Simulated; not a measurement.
# GaSb: the cell at several levels of theory

The task here is to estimate one member of a computed series from the others.

Code: an electronic-structure code. PAW datasets, plane waves, zero pressure. Simulation only: spin-unpolarised, and no claim that this is the phase found in nature.

**The structure to begin with**

In-plane lattice: a = 4.218 Å, b = 4.218 Å, γ = 120.0°; thickness between the outer nuclei 0.40 Å. Around Ga lie 3 Sb at 2.47 Å; around Sb lie 3 Ga at 2.47 Å.

As a file:

```
Ga Sb
1.0
     4.21828    0.00000    0.00000
    -2.10914    3.65314    0.00000
     0.00000    0.00000   16.00000
Ga Sb
1 1
Direct
  0.33333 0.66667 0.50000
  0.66667 0.33333 0.52500
```
Two periodic directions, a and b.

The first run:

input.yaml reads:

```yaml
crystal:
  lattice:
    - [4.218280808, 0.0, 0.0]
    - [-2.109140404, 3.65313834, 0.0]
    - [0.0, 0.0, 16.0]
  atoms:
    - { symbol: Ga, position: [0.3333333333, 0.6666666667, 0.5] }
    - { symbol: Sb, position: [0.6666666667, 0.3333333333, 0.525] }
  periodic: [true, true, false]
kpoints:
  mp_grid: { grid: [6, 6, 1] }
hamiltonian:
  xc: pbe
scf:
  occupations: { method: fermi_dirac, width: 0.02 }
relax:
  f_tol: 0.005
  cell: {}
```

Among the steps run: PBE: cell and atoms; Relaxing with r2SCAN; Relaxation with PBEsol; Relaxing with LDA; HSE06: cell and atoms.

One of the session's tables, all rows but one given; the rest of the session is left out.

It belongs to the step «The cells side by side». 

| level | a (Å) | area (Å²/atom) |
| --- | --- | --- |
| PBE | 4.374 | 8.284 |
| r2SCAN | 4.326 | 8.104 |
| PBEsol | ? | ? |
| LDA | 4.268 | 7.887 |
| HSE06 | 4.332 | 8.124 |

Estimate the missing values for PBEsol.

**Answer.** a (Å): 4.311; area (Å²/atom): 8.046. In the column «a (Å)» it lies between LDA (4.268) and r2SCAN (4.326).

In words: The first relaxation changed the area by +7.5 % from the start. LDA gives the smallest cell and PBE the largest; they differ by 5.0 % in area, a mean of 2.5 % in length.

Limits of these values: Warnings in the runs' records: band table not solved further, slab cell height set.

Wall-clock times with 2 atoms in the input: r2SCAN relaxation, 6.4 s; LDA relaxation, 6.5 s; PBE relaxation, 6.6 s; PBEsol relaxation, 12 s; HSE06 relaxation, 58 s. They ran on one NVIDIA H100 GPU, with 2 threads of AMD EPYC 7R13 (Zen 3). The times give a sense of scale, and aren't a controlled comparison. The hosts were shared, and the program was a development build.
